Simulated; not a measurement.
Computed with DFT PBE, scalar-relativistic, plane waves, PAW. All cells share a 420 eV cutoff and Γ-centred k meshes spaced about 0.3 Å⁻¹ or finer (0.25 for metals, 2π included). No spin polarisation.

All energies are static (0 K, no zero-point motion).

Two forms of Nb2WS2 were relaxed alike.

A.

```
Nb W S
1.0
    -1.66464    1.66464    8.50061
     1.66464   -1.66464    8.50061
     1.66464    1.66464   -8.50061
Nb W S
2 1 2
Direct
  0.40897 0.40897 0.00000
  0.59103 0.59103 0.00000
  0.00000 0.00000 0.00000
  0.15248 0.15248 0.00000
  0.84752 0.84752 0.00000
```

B.

```
Nb W S
1.0
     6.73889    0.00000    0.00000
     0.00000    6.73889    0.00000
     0.00000    0.00000    3.30014
Nb W S
4 2 4
Direct
  0.15224 0.65224 0.50000
  0.84776 0.34775 0.50000
  0.34775 0.15224 0.50000
  0.65224 0.84776 0.50000
  0.00000 0.00000 0.00000
  0.50000 0.50000 0.00000
  0.34672 0.84672 0.00000
  0.65328 0.15328 0.00000
  0.15328 0.34672 0.00000
  0.84672 0.65328 0.00000
```

Task: Which would you expect to be lower, and how large is the difference?

Result: A is lower, by 0.32 eV/atom. A has space group I4/mmm (No. 139), 18.8 Å³/atom and no gap on its mesh; B has space group P4/mbm (No. 127), 15.0 Å³/atom and no gap. Counting S atoms around Nb and W (those within 1.25 times the shortest such distance or 1.15 times the sum of covalent radii, 1.27 where that leaves under three), A has Nb 4, W 2 and B has Nb 6, W 4. Both come from trial cells of a structure search.

These runs have no spin–orbit coupling, which can matter for W. With atoms moved at random, A came back. B had no clear such test and can be a saddle point.

Wall time of the runs, where recorded: PBE cell relaxation (2 runs, 5 to 10 atoms), 4.6 to 12 min each on one thread; PBE phonon run, 22 min on 3 threads. They ran on Arm Neoverse N1. Launch command of the longest: `dft run input.yaml --threads 3 --pin off --max-ram 7680MiB --backend cpu --events-out ev --progress --plain --runs-dir out`. Each time covers all that its run computed. The hosts were shared with other jobs. The program was a development build.
